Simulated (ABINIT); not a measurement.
# GeOs (R-3m) in ABINIT: single point with LDA

Aim: the single point of GeOs with LDA.

Everything below comes from runs of ABINIT 10.8.3 (patched build). Logs are shortened: lines on timing, memory, paths and dates and some standing lists are left out, and cuts for length are marked. The log counts tension as positive stress, the text compression.

## (1) The crystal as given

The structure is trigonal, space group R-3m (No. 166). Conventional cell: a = 3.652 Å, b = 3.652 Å, c = 8.202 Å, α = 90.00°, β = 90.00°, γ = 120.00°. Ge (site symmetry -3m) is surrounded by 6 Os at 2.51 Å. Around Os (site symmetry -3m) lie 6 Ge at 2.51 Å.

The cell was built by a generator and needn't be a form met in nature.

## (2) Single point, LDA

Input file run.abi:

```
# Pseudopotentials
pp_dirpath "./"
pseudos "Ge.upf, Os.upf"

# Structure
acell 3*1.0
rprim
     3.4505485920     1.9921751698     5.1668004095
    -3.4505485920     1.9921751698     5.1668004095
     0.0000000000    -3.9843503208     5.1668004095
ntypat 2
znucl 32 76
natom 2
typat 1 2
xcart
     0.0000000000     0.0000000094     7.7502006143
     0.0000000000     0.0000000000     0.0000000000

# Plane-wave basis
ecut 952.398519 eV

# k points
kptopt 1
ngkpt 7 7 7
nshiftk 1
shiftk 0.0 0.0 0.0

# Exchange and correlation
ixc 7

# Bands and occupations
nband 19
occopt 3
tsmear 0.00183747

# SCF cycle
nstep 100
tolvrs 1.0e-10

# Output
iomode 3
prtwf 0
prtden 0
prteig 0
prtebands 0
enunit 2
```

Potentials or basis: PseudoDojo NC SR LDA v0.4.1 standard.

Command:

```console
abinit run.abi > log 2>&1
```

run.abo:

```text
.Version 10.8.3 of ABINIT
 Symmetries : space group R-3 m (#166); Bravais hR (rhombohedral)
================================================================================
 Values of the parameters that define the memory need of the present run
     intxc =       0    ionmov =       0      iscf =       7    lmnmax =       8
     lnmax =       8     mgfft =      36  mpssoang =       4    mqgrid =    3001
     natom =       2  nloc_mem =       1    nspden =       1   nspinor =       1
    nsppol =       1      nsym =      12    n1xccc =    2501    ntypat =       2
    occopt =       3   xclevel =       1
       mpw =        2122          nfft =       46656          nkpt =          44
================================================================================
================================================================================

--------------------------------------------------------------------------------
------------- Echo of variables that govern the present computation ------------
--------------------------------------------------------------------------------
 -outvars: echo values of preprocessed input variables --------
            acell      1.0000000000E+00  1.0000000000E+00  1.0000000000E+00 Bohr
              amu      7.26100000E+01  1.90200000E+02
             ecut      3.50000000E+01 Hartree
           enunit           2
              ixc           7
         kptrlatt        7    0    0      0    7    0      0    0    7
          kptrlen      4.56724515E+01
            natom           2
            nband          19
            ngfft          36      36      36
             nkpt          44
            nstep         100
             nsym          12
           ntypat           2
           occopt           3
           prtden           0
        prtebands           0
           prteig           0
            prtwf           0
            rprim      3.4505485920E+00  1.9921751698E+00  5.1668004095E+00
                      -3.4505485920E+00  1.9921751698E+00  5.1668004095E+00
                       0.0000000000E+00 -3.9843503208E+00  5.1668004095E+00
          spgroup         166
           tolvrs      1.00000000E-10
           tsmear      1.83747000E-03 Hartree
            typat      1  2
           xangst     -1.8251388832E-17  4.9742658794E-09  4.1012295422E+00
                       1.6836694893E-28 -1.9503662916E-16  2.6458297511E-11
            xcart     -3.4490126310E-17  9.4000001895E-09  7.7502006143E+00
                       3.1816742213E-28 -3.6856581364E-16  4.9998936054E-11
             xred      5.0000000000E-01  5.0000000000E-01  5.0000000000E-01
                       3.2256234720E-12  3.2256234720E-12  3.2257159906E-12
            znucl       32.00000   76.00000

================================================================================

 chkinp: Checking input parameters for consistency.

[... 104 lines left out ...]
       0.000000000003      0.000000000003      0.000000000003
 rms dE/dt=  0.0000E+00; max dE/dt=  0.0000E+00; dE/dt below (all hartree)
    1       0.000000000000      0.000000000000      0.000000000000
    2       0.000000000000      0.000000000000      0.000000000000

 cartesian coordinates (angstrom) at end:
    1     -0.00000000000000     0.00000000497427     4.10122954223167
    2      0.00000000000000    -0.00000000000000     0.00000000002646

 cartesian forces (hartree/bohr) at end:
    1     -0.00000000000000    -0.00000000000000    -0.00000000000000
    2     -0.00000000000000    -0.00000000000000    -0.00000000000000
 frms,max,avg= 0.0000000E+00 0.0000000E+00   0.000E+00  0.000E+00  0.000E+00 h/b

 cartesian forces (eV/Angstrom) at end:
    1     -0.00000000000000    -0.00000000000000    -0.00000000000000
    2     -0.00000000000000    -0.00000000000000    -0.00000000000000
 frms,max,avg= 0.0000000E+00 0.0000000E+00   0.000E+00  0.000E+00  0.000E+00 e/A
 length scales=  1.000000000000  1.000000000000  1.000000000000 bohr
              =  0.529177210544  0.529177210544  0.529177210544 angstroms
 Fermi (or HOMO) energy (hartree) =   0.40901   Average Vxc (hartree)=  -0.49799
 Eigenvalues (hartree) for nkpt=  44  k points:
 kpt#   1, nband= 19, wtk=  0.00292, kpt=  0.0000  0.0000  0.0000 (reduced coord)
  -2.74146   -1.24850   -1.24784   -1.24784   -0.50486   -0.50486   -0.50239   -0.50239
  -0.50237   -0.06050    0.31249    0.31249    0.33690    0.34305    0.34305    0.49914
   0.49914    0.53701    0.71352
      occupation numbers for kpt#   1
   2.00000    2.00000    2.00000    2.00000    2.00000    2.00000    2.00000    2.00000
   2.00000    2.00000    2.00000    2.00000    2.00000    2.00000    2.00000    0.00000
   0.00000    0.00000    0.00000
 prteigrs : prtvol=0 or 1, do not print more k-points.

 Fermi (or HOMO) energy (eV) =  11.12977   Average Vxc (eV)= -13.55089
 Eigenvalues (   eV  ) for nkpt=  44  k points:
 kpt#   1, nband= 19, wtk=  0.00292, kpt=  0.0000  0.0000  0.0000 (reduced coord)
 -74.59899  -33.97354  -33.95558  -33.95558  -13.73807  -13.73807  -13.67079  -13.67079
 -13.67032   -1.64636    8.50330    8.50330    9.16763    9.33482    9.33482   13.58219
  13.58219   14.61270   19.41590
 prteigrs : prtvol=0 or 1, do not print more k-points.

--- !EnergyTerms
iteration_state     : {dtset: 1, }
comment             : Components of total free energy in Hartree
kinetic             :  9.52633620297321E+01
hartree             :  3.51240188581618E+01
xc                  : -4.20641770939874E+01
Ewald energy        : -1.35103929556096E+02
psp_core            :  7.94968107658397E+00
local_psp           : -1.10651073843660E+02
non_local_psp       : -4.09684583016251E+01
internal            : -1.90450576830891E+02
'-kT*entropy'       : -3.57642153591882E-04
total_energy        : -1.90450934473045E+02
total_energy_eV     : -5.18243393885404E+03
band_energy         : -1.49079903764045E+01
...

 Cartesian components of stress tensor (hartree/bohr^3)
  sigma(1 1)=  1.10692425E-04  sigma(3 2)= -4.53798285E-11
  sigma(2 2)=  1.10692233E-04  sigma(3 1)=  0.00000000E+00
  sigma(3 3)=  5.04585540E-04  sigma(2 1)=  0.00000000E+00

-Cartesian components of stress tensor (GPa)         [Pressure= -7.1196E+00 GPa]
- sigma(1 1)=  3.25668357E+00  sigma(3 2)= -1.33512065E-06
- sigma(2 2)=  3.25667794E+00  sigma(3 1)=  0.00000000E+00
- sigma(3 3)=  1.48454191E+01  sigma(2 1)=  0.00000000E+00

== END DATASET(S) ==============================================================
================================================================================

 -outvars: echo values of variables after computation  --------
            acell      1.0000000000E+00  1.0000000000E+00  1.0000000000E+00 Bohr
           etotal     -1.9045093447E+02
            fcart     -0.0000000000E+00 -0.0000000000E+00 -0.0000000000E+00
                      -0.0000000000E+00 -0.0000000000E+00 -0.0000000000E+00
            rprim      3.4505485920E+00  1.9921751698E+00  5.1668004095E+00
                      -3.4505485920E+00  1.9921751698E+00  5.1668004095E+00
                       0.0000000000E+00 -3.9843503208E+00  5.1668004095E+00
           strten      1.1069242464E-04  1.1069223344E-04  5.0458554034E-04
                      -4.5379828491E-11  0.0000000000E+00  0.0000000000E+00
           xangst     -1.8251388832E-17  4.9742658794E-09  4.1012295422E+00
                       1.6836694893E-28 -1.9503662916E-16  2.6458297511E-11
             xred      5.0000000000E-01  5.0000000000E-01  5.0000000000E-01
                       3.2256234720E-12  3.2256234720E-12  3.2257159906E-12
 Calculation completed.
```

Run time: 71 s. Hardware: 1 thread of Arm Neoverse V1, shared host; peak memory 0.08 GiB.

What came out:

* Free energy: -5182.4339 eV
* Band gap on the k mesh: none (metal or under the smearing width)
* Valence electrons inside the program's atomic spheres: Ge 11.63; Os 12.39

Levels at points of the mesh, in eV from the Fermi level:
```
           k point  band 13  band 14  band 15  band 16  band 17  band 18
(0.00, 0.00, 0.00)    -1.96    -1.79    -1.79     2.45     2.45     3.48
```

Caveat: the cutoff is too short for stress, so the log's stress isn't used. Spin-orbit coupling is left out, which matters for the levels of Os.
